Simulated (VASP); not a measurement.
# W6C7 in VASP: relaxation of the atoms with PBE

Aim: the relaxation of the atoms of W6C7 with PBE.

Program: VASP 6.6.1. These are calculated values, not measurements. Logs are shortened: lines on timing, memory, paths and dates and some standing lists are left out, and cuts for length are marked.

## 1. The structure

The cell holds a slab with vacuum, 13 atoms: a = 2.906 Å, b = 2.906 Å, c = 31.022 Å, α = 90.00°, β = 90.00°, γ = 120.00°.

The cell was built by a generator and needn't be a form met in nature.

## 2. Relaxation of the atoms, PBE

The input, INCAR:

```
SYSTEM = W6C7
PREC = Accurate ; ENCUT = 520
EDIFF = 1E-6 ; ISMEAR = 1
SIGMA = 0.1 ; LREAL = .FALSE.
LASPH = .TRUE. ; NELM = 100
ALGO = Fast ; ISIF = 2
LWAVE = .FALSE. ; LCHARG = .FALSE.
GGA = PE ; IBRION = 2
NSW = 40 ; EDIFFG = -0.01
KPAR = 4
```

The input, KPOINTS:

```
Automatic mesh
0
G
  17 17 1
  0 0 0
```

The input, POSCAR:

```
W6C7
1.0
    2.9060000000      0.0000000000      0.0000000000
   -1.4530000000      2.5166698234      0.0000000000
    0.0000000000      0.0000000000     31.0220000000
C W
7 6
Direct
    0.3333333333      0.6666666667      0.2256463155
    0.3333333333      0.6666666667      0.3170975437
    0.3333333333      0.6666666667      0.4085487718
    0.3333333333      0.6666666667      0.5000000000
    0.3333333333      0.6666666667      0.5914512282
    0.3333333333      0.6666666667      0.6829024563
    0.3333333333      0.6666666667      0.7743536845
    0.0000000000      0.0000000000      0.2713719296
    0.0000000000      0.0000000000      0.3628231578
    0.0000000000      0.0000000000      0.4542743859
    0.0000000000      0.0000000000      0.5457256141
    0.0000000000      0.0000000000      0.6371768422
    0.0000000000      0.0000000000      0.7286280704
```

Potentials or basis: VASP PAW PBE potentials, release 64 (C, W_sv).

On the command line:

```
cat potpaw_PBE.64/C/POTCAR potpaw_PBE.64/W_sv/POTCAR > POTCAR
mpirun -np 4 vasp_std > vasp.out
```

OUTCAR:

```text
SYSTEM = W6C7
   PREC = Accurate
   ENCUT = 520
   EDIFF = 1E-6
   ISMEAR = 1
   LREAL = .FALSE.
   LASPH = .TRUE.
   NELM = 100
   ISIF = 2
   GGA = PE
   IBRION = 2
   NSW = 40
   EDIFFG = -0.01

 ion  position               nearest neighbor table
   1  0.333  0.667  0.226-   8 2.20   8 2.20   8 2.20
   2  0.333  0.667  0.317-   8 2.20   9 2.20   8 2.20   9 2.20   8 2.20   9 2.20
   3  0.333  0.667  0.409-   9 2.20   9 2.20   9 2.20  10 2.20  10 2.20  10 2.20
   4  0.333  0.667  0.500-  10 2.20  11 2.20  10 2.20  11 2.20  10 2.20  11 2.20
   5  0.333  0.667  0.591-  12 2.20  12 2.20  12 2.20  11 2.20  11 2.20  11 2.20
   6  0.333  0.667  0.683-  12 2.20  13 2.20  12 2.20  13 2.20  12 2.20  13 2.20
   7  0.333  0.667  0.774-  13 2.20  13 2.20  13 2.20
   8  0.000  0.000  0.271-   1 2.20   2 2.20   1 2.20   2 2.20   1 2.20   2 2.20   9 2.84
   9  0.000  0.000  0.363-   3 2.20   3 2.20   3 2.20   2 2.20   2 2.20   2 2.20  10 2.84   8 2.84

  10  0.000  0.000  0.454-   3 2.20   4 2.20   3 2.20   4 2.20   3 2.20   4 2.20   9 2.84  11 2.84

  11  0.000  0.000  0.546-   4 2.20   5 2.20   4 2.20   5 2.20   4 2.20   5 2.20  12 2.84  10 2.84

  12  0.000  0.000  0.637-   5 2.20   5 2.20   5 2.20   6 2.20   6 2.20   6 2.20  11 2.84  13 2.84

  13  0.000  0.000  0.729-   6 2.20   7 2.20   6 2.20   7 2.20   6 2.20   7 2.20  12 2.84

  LATTYP: Found a hexagonal cell.
 ALAT       =     2.9060000000
 C/A-ratio  =    10.6751548520

  Lattice vectors:

 A1 = (   2.9060000000,   0.0000000000,   0.0000000000)
 A2 = (  -1.4530000000,   2.5166698234,   0.0000000000)
 A3 = (   0.0000000000,   0.0000000000,  31.0220000000)

Analysis of symmetry for initial positions (statically):
=====================================================================
 Subroutine PRICEL returns:
 Original cell was already a primitive cell.

 Routine SETGRP: Setting up the symmetry group for a
 hexagonal supercell.

 Subroutine GETGRP returns: Found 12 space group operations
 (whereof 12 operations were pure point group operations)
 out of a pool of 24 trial point group operations.

The static configuration has the point symmetry D_3h.

Analysis of symmetry for dynamics (positions and initial velocities):
=====================================================================
 Subroutine PRICEL returns:
 Original cell was already a primitive cell.

 Routine SETGRP: Setting up the symmetry group for a
 hexagonal supercell.

 Subroutine GETGRP returns: Found 12 space group operations
 (whereof 12 operations were pure point group operations)
 out of a pool of 24 trial point group operations.

The dynamic configuration has the point symmetry D_3h.

 Subroutine INISYM returns: Found 12 space group operations
 (whereof 12 operations are pure point group operations),
 and found     1 'primitive' translations

----------------------------------------------------------------------------------------

                                     Primitive cell

  volume of cell :     226.8776

  direct lattice vectors                    reciprocal lattice vectors
     2.906000000  0.000000000  0.000000000     0.344115623  0.198675247  0.000000000
    -1.453000000  2.516669823  0.000000000     0.000000000  0.397350495  0.000000000
     0.000000000  0.000000000 31.022000000     0.000000000  0.000000000  0.032235188

  length of vectors
     2.906000000  2.906000000 31.022000000     0.397350495  0.397350495  0.032235188

  position of ions in fractional coordinates (direct lattice)
     0.333333333  0.666666667  0.225646316
     0.333333333  0.666666667  0.317097544
     0.333333333  0.666666667  0.408548772
     0.333333333  0.666666667  0.500000000
     0.333333333  0.666666667  0.591451228
     0.333333333  0.666666667  0.682902456
     0.333333333  0.666666667  0.774353684
     0.000000000  0.000000000  0.271371930
     0.000000000  0.000000000  0.362823158
     0.000000000  0.000000000  0.454274386
     0.000000000  0.000000000  0.545725614
     0.000000000  0.000000000  0.637176842
     0.000000000  0.000000000  0.728628070

  ion indices of the primitive-cell ions
   primitive index   ion index
                 1           1
                 2           2
                 3           3
                 4           4
                 5           5
                 6           6
                 7           7
                 8           8
                 9           9
                10          10
                11          11
                12          12
                13          13

----------------------------------------------------------------------------------------

 KPOINTS: Automatic mesh

Automatic generation of k-mesh.
 Grid dimensions read from file:
 generate k-points for:   17   17    1

 Generating k-lattice:

  Cartesian coordinates                     Fractional coordinates (reciprocal lattice)
     0.020242095  0.011686779  0.000000000     0.058823529  0.000000000  0.000000000
     0.000000000  0.023373559  0.000000000     0.000000000  0.058823529  0.000000000
     0.000000000  0.000000000  0.032235188     0.000000000  0.000000000  1.000000000

  Length of vectors
     0.023373559  0.023373559  0.032235188

  Shift w.r.t. Gamma in fractional coordinates (k-lattice)
     0.000000000  0.000000000  0.000000000

 Subroutine IBZKPT returns following result:
 ===========================================

 Found     33 irreducible k-points:

 Following reciprocal coordinates:
            Coordinates               Weight
  0.000000  0.000000  0.000000      1.000000
  0.058824  0.000000  0.000000      6.000000
  0.117647  0.000000  0.000000      6.000000
  0.176471  0.000000  0.000000      6.000000
  0.235294  0.000000  0.000000      6.000000
  0.294118  0.000000  0.000000      6.000000
[... 16 lines left out ...]
  0.411765  0.117647  0.000000     12.000000
  0.176471  0.176471  0.000000      6.000000
 [... further k-points ...]
   k-points           NKPTS =     33   k-points in BZ     NKDIM =     33   number of bands    NBANDS=     67
   number of dos      NEDOS =    301   number of ions     NIONS =     13
   total plane-waves  NPLWV = 138240
   dimension x,y,z NGX =    24 NGY =   24 NGZ =  240
   dimension x,y,z NGXF=    48 NGYF=   48 NGZF=  480
   ions per type =               7   6
   NGX,Y,Z   is equivalent  to a cutoff of  13.73, 13.73, 12.86 a.u.
   NGXF,Y,Z  is equivalent  to a cutoff of  27.46, 27.46, 25.72 a.u.
 SYSTEM =  W6C7
   PREC   = accura    normal or accurate (medium, high low for compatibility)
   ISTART =      0    job   : 0-new  1-cont  2-samecut
   ICHARG =      2    charge: 1-file 2-atom 10-const
   ISPIN  =      1    spin polarized calculation?
   LNONCOLLINEAR =      F non collinear calculations
   LSORBIT =      F    spin-orbit coupling
   LASPH  =      T    aspherical Exc in radial PAW
   ENCUT  =  520.0 eV  38.22 Ry    6.18 a.u.   5.40  5.40 57.68*2*pi/ulx,y,z
   NELM   =    100;   NELMIN=  2; NELMDL= -5     # of ELM steps
   EDIFF  = 0.1E-05   stopping-criterion for ELM
   LREAL  =      F    real-space projection
   EDIFFG = -.1E-01   stopping-criterion for IOM
   NSW    =     40    number of steps for IOM
   IBRION =      2    ionic relax: 0-MD 1-quasi-New 2-CG
   NFREE  =      1    steps in history (QN), initial steepest desc. (CG)
   ISIF   =      2    stress and relaxation
   ISYM   =      2    0-nonsym 1-usesym 2-fastsym
   POTIM  = 0.5000    time-step for ionic-motion
   TEBEG  =    0.0;   TEEND  =   0.0 temperature during run
   PSTRESS=    0.0 pullay stress
   NELECT =     112.0000    total number of electrons
   NUPDOWN=      -1.0000    fix difference up-down
   EMIN   =  10.00;   EMAX   =-10.00  energy-range for DOS
   EFERMI =   0.00;   METHOD = LEGACY
   ISMEAR =     1;   SIGMA  =   0.10  broadening in eV -4-tet -1-fermi 0-gaus
   EFERMI_NEDOS =   21; number of points for ismear=-14 and -15
   IALGO  =     68    algorithm
   IMIX   =      4    mixing-type and parameters
     AMIX     =   0.40;   BMIX     =  1.00
     AMIX_MAG =   1.60;   BMIX_MAG =  1.00
  volume/ion in A,a.u.               =      17.45       117.77
  Fermi-wavevector in a.u.,A,eV,Ry     =   1.293849  2.445020 22.776771  1.674045
  Thomas-Fermi vector in A             =   2.425469
   LORBIT       =      0    0 simple, 1 ext, 2 COOP (PROOUT), +10 PAW based schemes
   GGA     = PE    functional components
   LHFCALC =     F    Hartree Fock is set to
   AEXX    =    0.0000 exact exchange contribution
   IVDW    =     0    specifies the selected vdW correction
   LEPSILON=     F    determine dielectric tensor
   LRPA    =     F    only Hartree local field effects (RPA)
 conjugate gradient relaxation of ions
 non-spin polarized calculation
 RMM-DIIS sequential band-by-band and
 Methfessel and Paxton  Order N= 1 SIGMA  =   0.10
  energy-cutoff  :      520.00
  volume of cell :      226.88
 maximum number of plane-waves:      6217
 NGX is ok and might be reduce to    24
   NGX = 11   NGY = 11   NGZ =115

--------------------------------------- Ionic step        1  -------------------------------------------

 number of electron     112.0000006 magnetization

 Free energy of the ion-electron system (eV)
  ---------------------------------------------------
  ext. energy  EPLUGINS =         0.00000000
  ---------------------------------------------------
  free energy    TOTEN  =      -136.65946523 eV

  energy without entropy =     -136.65955774  energy(sigma->0) =     -136.65949607

------------------------ aborting loop because EDIFF is reached ----------------------------------------

  FORCE on cell =-STRESS in cart. coord.  units (eV):
  Direction    XX          YY          ZZ          XY          YZ          ZX
  --------------------------------------------------------------------------------------
  -------------------------------------------------------------------------------------
  Total        5.1797429      5.1797429     -4.9919257      0.0000000     -0.0000000     -0.0000000
  in kB       36.5786049     36.5786049    -35.2522668      0.0000000     -0.0000000     -0.0000000
  external PRESSURE =      12.6349810 kB  Pullay stress =       0.0000000 kB
[... 122 lines left out ...]
  FREE ENERGIE OF THE ION-ELECTRON SYSTEM (eV)
  ---------------------------------------------------
  free  energy   TOTEN  =      -138.3579111795 eV

  energy  without entropy=     -138.3591120829  energy(sigma->0) =     -138.35831148

[... ionic steps 4 to 19 ...]

--------------------------------------- Ionic step       20  -------------------------------------------

 number of electron     111.9999996 magnetization

------------------------ aborting loop because EDIFF is reached ----------------------------------------

  FORCE on cell =-STRESS in cart. coord.  units (eV):
  Direction    XX          YY          ZZ          XY          YZ          ZX
  --------------------------------------------------------------------------------------
  -------------------------------------------------------------------------------------
  Total       11.8108615     11.8108615     -0.0640723     -0.0000000      0.0000000      0.0000000
  in kB       83.4066182     83.4066182     -0.4524695     -0.0000000      0.0000000      0.0000000
  external PRESSURE =      55.4535890 kB  Pullay stress =       0.0000000 kB
[... 79 lines left out ...]
  energy  without entropy=     -138.4855408495  energy(sigma->0) =     -138.48577859

--------------------------------------- Ionic step       22  -------------------------------------------

 number of electron     111.9999997 magnetization

 Free energy of the ion-electron system (eV)
  ---------------------------------------------------
  ext. energy  EPLUGINS =         0.00000000
  ---------------------------------------------------
  free energy    TOTEN  =      -138.48590537 eV

  energy without entropy =     -138.48555273  energy(sigma->0) =     -138.48578783

 E-fermi :   3.5751     XC(G=0):  -8.4966

 val. band max:        3.5344392003   @ k =   0.0588   0.0588   0.0000
 cond. band min:       3.5897976011   @ k =   0.0000   0.0000   0.0000
 fundamental gap:      0.0553584008
 Fermi energy:         3.5751081594

 k-point     1 :       0.0000    0.0000    0.0000
  band No.  band energies     occupation
      1     -70.3586      2.00000
      2     -70.3406      2.00000
      3     -70.2837      2.00000
      4     -70.2833      2.00000
      5     -70.2324      2.00000
      6     -70.2324      2.00000
[... 1669 lines left out ...]
     66       7.9812      0.00000
     67       8.0812      0.00000

 [... further k-points ...]

------------------------ aborting loop because EDIFF is reached ----------------------------------------

  FORCE on cell =-STRESS in cart. coord.  units (eV):
  Direction    XX          YY          ZZ          XY          YZ          ZX
  --------------------------------------------------------------------------------------
  -------------------------------------------------------------------------------------
  Total       11.8091955     11.8091955     -0.0668270      0.0000000      0.0000000      0.0000000
  in kB       83.3948534     83.3948534     -0.4719227      0.0000000      0.0000000      0.0000000
  external PRESSURE =      55.4392614 kB  Pullay stress =       0.0000000 kB
[... 28 lines left out ...]
  FREE ENERGIE OF THE ION-ELECTRON SYSTEM (eV)
  ---------------------------------------------------
  free  energy   TOTEN  =      -138.4859053737 eV

  energy  without entropy=     -138.4855527293  energy(sigma->0) =     -138.48578783

 reached required accuracy - stopping structural energy minimisation
```

Run time: 81 min. Hardware: 4 MPI ranks of Intel Xeon Platinum 8375C at 2.90GHz (Ice Lake), shared host; peak memory 0.64 GiB.

Results:

```yaml
Free_energy: -138.4859 eV
Energy_gained_by_relaxing: 140.5 meV/atom
Ionic_steps: 22
Largest_force_after_relaxing: 0.009 eV/Å
Band_gap_on_the_k_mesh: none (metal or under the smearing width)
```

Forces in eV/Å, atoms in the order of the input:
```
C    0.000  0.000 -0.004
C    0.000  0.000 -0.002
C    0.000  0.000  0.005
C    0.000  0.000  0.000
C    0.000  0.000 -0.005
C    0.000  0.000  0.002
C    0.000  0.000  0.004
W    0.000  0.000  0.007
W    0.000  0.000 -0.009
W    0.000  0.000  0.005
W    0.000  0.000 -0.005
W    0.000  0.000  0.009
W    0.000  0.000 -0.007
```

Step by step:
```tsv
step	energy change (eV)	largest force (eV/Å)	pressure (GPa)
1	0.0000	5.6545	1.26
2	-0.6729	5.9296	8.74
3	-1.6984	1.0330	3.87
4	-1.6987	1.0218	3.76
5	-1.7884	0.4374	4.64
6	-1.7884	0.4374	4.63
7	-1.8184	0.2648	4.81
8	-1.8187	0.2791	4.79
9	-1.8228	0.1585	5.09
10	-1.8235	0.1134	5.00
11	-1.8248	0.0361	5.05
12	-1.8248	0.0414	5.05
13	-1.8250	0.0500	5.11
14	-1.8250	0.0705	5.13
15	-1.8252	0.0655	5.15
16	-1.8257	0.0501	5.24
17	-1.8263	0.0231	5.42
18	-1.8259	0.0452	5.77
19	-1.8264	0.0286	5.54
20	-1.8264	0.0144	5.55
21	-1.8264	0.0158	5.54
22	-1.8264	0.0085	5.54
```

Final structure:
```cif
data_structure
_symmetry_space_group_name_H-M 'P 1'
_symmetry_Int_Tables_number 1
_cell_length_a 2.9060
_cell_length_b 2.9060
_cell_length_c 31.0220
_cell_angle_alpha 90.000
_cell_angle_beta 90.000
_cell_angle_gamma 120.000
_cell_volume 226.88
loop_
_atom_site_label
_atom_site_type_symbol
_atom_site_fract_x
_atom_site_fract_y
_atom_site_fract_z
_atom_site_occupancy
C1 C 0.33333 0.66667 0.23227 1
C2 C 0.33333 0.66667 0.31701 1
C3 C 0.33333 0.66667 0.40808 1
C4 C 0.33333 0.66667 0.50000 1
C5 C 0.33333 0.66667 0.59192 1
C6 C 0.33333 0.66667 0.68299 1
C7 C 0.33333 0.66667 0.76773 1
W1 W 0.00000 0.00000 0.26788 1
W2 W 0.00000 0.00000 0.36168 1
W3 W 0.00000 0.00000 0.45390 1
W4 W 0.00000 0.00000 0.54610 1
W5 W 0.00000 0.00000 0.63832 1
W6 W 0.00000 0.00000 0.73212 1
```

Levels at points of the mesh, in eV from the Fermi level:
| k point | band 54 | band 55 | band 56 | band 57 | band 58 | band 59 |
| --- | --- | --- | --- | --- | --- | --- |
| (0.00, 0.00, 0.00) | 0.01 | 0.10 | 0.32 | 0.32 | 0.65 | 1.06 |

Spin-orbit coupling is left out, which matters for the levels of W.
